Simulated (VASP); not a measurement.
A run of VASP 6.6.1:

INCAR

```
SYSTEM = VN
PREC = Accurate
ENCUT = 520
EDIFF = 1E-6
ISMEAR = 1
SIGMA = 0.1
LREAL = .False.
LASPH = .True.
NELM = 120
ALGO = Normal
ISIF = 2
LWAVE = .False.
LCHARG = .False.
LDIPOL = .True.
IDIPOL = 3
DIPOL = 0.5 0.5 0.500
GGA = PE
IBRION = 2
NSW = 90
EDIFFG = -0.01
KPAR = 2
```

KPOINTS

```
regular mesh
0
Gamma
  13 13 1
  0 0 0
```

Contents of POSCAR:

```
VN
1.0
    2.9124880100      0.0000000000      0.0000000000
    0.0000000000      2.9124880100      0.0000000000
    0.0000000000      0.0000000000     11.1783200000
V N
4 4
Direct
    0.0000000000      0.0000000000      0.2236472000
    0.5000000000      0.5000000000      0.4078824000
    0.0000000000      0.0000000000      0.5921176000
    0.5000000000      0.5000000000      0.7763528000
    0.5000000000      0.5000000000      0.2236472000
    0.0000000000      0.0000000000      0.4078824000
    0.5000000000      0.5000000000      0.5921176000
    0.0000000000      0.0000000000      0.7763528000
```

Potentials or basis: VASP PAW PBE potentials, release 64 (V_sv, N).

Launch:

```console
$ cat potpaw_PBE.64/V_sv/POTCAR potpaw_PBE.64/N/POTCAR > POTCAR
$ mpirun -np 2 vasp_std > vasp.out
```

Hardware: 2 MPI ranks on Intel(R) Xeon(R) 6975P-C (Granite Rapids), with other jobs on the host.

Q: Estimate the wall time of this run.

A: Run time: 4 min on 2 MPI ranks on Intel(R) Xeon(R) 6975P-C (Granite Rapids), with other jobs on the host, peak memory 0.25 GiB a rank. Counts: scf iterations 110, k points 28, ion steps 12.
